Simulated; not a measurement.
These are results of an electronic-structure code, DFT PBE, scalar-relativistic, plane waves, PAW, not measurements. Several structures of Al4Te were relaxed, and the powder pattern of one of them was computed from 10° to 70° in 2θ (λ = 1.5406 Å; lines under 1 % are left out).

Cu Kα1 powder pattern (kinematic, no thermal factors).
2θ (°) (relative intensity): 17.64 (33), 25.04 (100), 30.80 (81), 35.71 (69), 40.09 (18), 44.11 (43), 51.39 (48), 54.76 (9), 58.00 (19), 61.12 (33), 64.15 (16), 67.11 (4)

Question: Which structure gives it?
A.

```
Al Te
1.0
     5.28565    0.00000    0.00000
     0.00000    5.28565    0.00000
     0.00000    0.00000    8.21881
Al Te
8 2
Direct
  0.00000 0.00000 0.00000
  0.50000 0.50000 0.00000
  0.00000 0.50000 0.53999
  0.50000 0.00000 0.46001
  0.00000 0.00000 0.33698
  0.50000 0.50000 0.33698
  0.50000 0.50000 0.66302
  0.00000 0.00000 0.66302
  0.00000 0.50000 0.08493
  0.50000 0.00000 0.91507
```

B.

```
Al Te
1.0
    -1.93083    1.93083    6.96613
     1.93083   -1.93083    6.96613
     1.93083    1.93083   -6.96613
Al Te
4 1
Cartesian
  1.9308 0.0000 3.4831
  0.0000 1.9308 3.4831
  0.0000 0.0000 5.5176
  0.0000 0.0000 8.4147
  0.0000 0.0000 0.0000
```

C.

```
Al Te
1.0
     6.28754    0.00000    0.00000
     0.00000    6.28754    0.00000
     0.00000    0.00000    4.87400
Al Te
4 1
Direct
  0.20685 0.50000 0.50000
  0.79315 0.50000 0.50000
  0.50000 0.79315 0.50000
  0.50000 0.20685 0.50000
  0.50000 0.50000 0.00000
```

D.

```
Al Te
1.0
     5.02467    0.00000    0.00000
     0.00000    5.02467    0.00000
     0.00000    0.00000    5.02467
Al Te
4 1
Direct
  0.50000 0.50000 0.50000
  0.00000 0.50000 0.50000
  0.50000 0.00000 0.50000
  0.50000 0.50000 0.00000
  0.00000 0.00000 0.00000
```

Answer: D. Its strongest line, at 2θ = 25.04°, has d = λ/(2 sin θ) = 3.553 Å and is the (1 1 0) reflection of the conventional Pm-3m cell with a = 5.025 Å. The others have their strongest lines at 33.9° (A); 35.3° (B); 14.1° (C).

The cells needn't be stable.
